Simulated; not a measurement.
**BaTiO₃ at a changed volume — ¹³⁷Ba NMR of the central transition**

Cell: a COD entry, relaxed with PBE at fixed cell and then changed (volume scaled by 1.06, ions relaxed).

```
Ba Ti O
1.0
     4.06224    0.00000    0.00000
     0.00000    2.89269    2.90161
     0.00000   -2.89269    2.90161
Ba Ti O
1 1 3
Cartesian
  0.0000 0.0000 0.0679
  2.0311 0.0000 3.0606
  0.0000 0.0000 2.8426
  2.0311 -1.4023 4.2575
  2.0311 1.4023 4.2575
```

Atom numbers follow the list; atoms alike are taken as one site, whose name carries the number of the first.

All values are calculated (DFT, PBE, plane waves and PAW, scalar-relativistic, 420 eV cutoff, Γ-centred 8×8×8 k-points, Fermi–Dirac smearing 0.02 eV), not measured.

¹³⁷Ba has I = 3/2 and Q = 236.0 mb (Pyykkö 2018); at 18.8 T its Larmor frequency is ν₀ = 89.6 MHz (from the bare nuclear moment; shielding lowers the observed one by a per cent or two). Only the quadrupole interaction is simulated: positions count from each site's isotropic chemical shift, and J coupling is left out, as are shift anisotropy and dipolar coupling, which fast spinning averages.

(1) Simulate the second-order pattern (fast magic-angle spinning, Gaussian broadening 1 kHz) of site Ba (12 O at 2.77–3.03 Å).

Results:

(1) The calculation gives C_Q = 6.20 MHz and η = 0.22, so ν_Q = 3.10 MHz and the centre of gravity lies at -122 ppm (-10.9 kHz).

```csv
offset (kHz),height
-28.31,0
-27.61,1
-26.90,4
-26.19,7
-25.49,7
-24.78,7
-24.07,8
-23.36,8
-22.66,8
-21.95,8
-21.24,8
-20.53,9
-19.83,9
-19.12,13
-18.41,31
-17.71,45
-17.00,54
-16.29,72
-15.58,89
-14.88,76
-14.17,63
-13.46,58
-12.76,55
-12.05,54
-11.34,53
-10.63,53
-9.93,54
-9.22,56
-8.51,59
-7.80,63
-7.10,70
-6.39,86
-5.68,100
-4.98,85
-4.27,70
-3.56,62
-2.85,50
-2.15,19
-1.44,2
-0.73,0
```

Without spin–orbit coupling (the program notes it for Ba) the gradients can shift by some per cent, and by up to a factor of two, as the program warns.

The run behind this (5 atoms in its input) took 64 s of wall time on one thread of Intel Xeon Platinum 8488C (Sapphire Rapids), with a peak memory of 0.54 GiB. The command was `dft run input.yaml --threads 1 --pin off --max-ram 3072MiB --backend cpu --events-out ev --progress --plain --runs-dir out`. The host was shared, so the time is rough. The program was a development build.
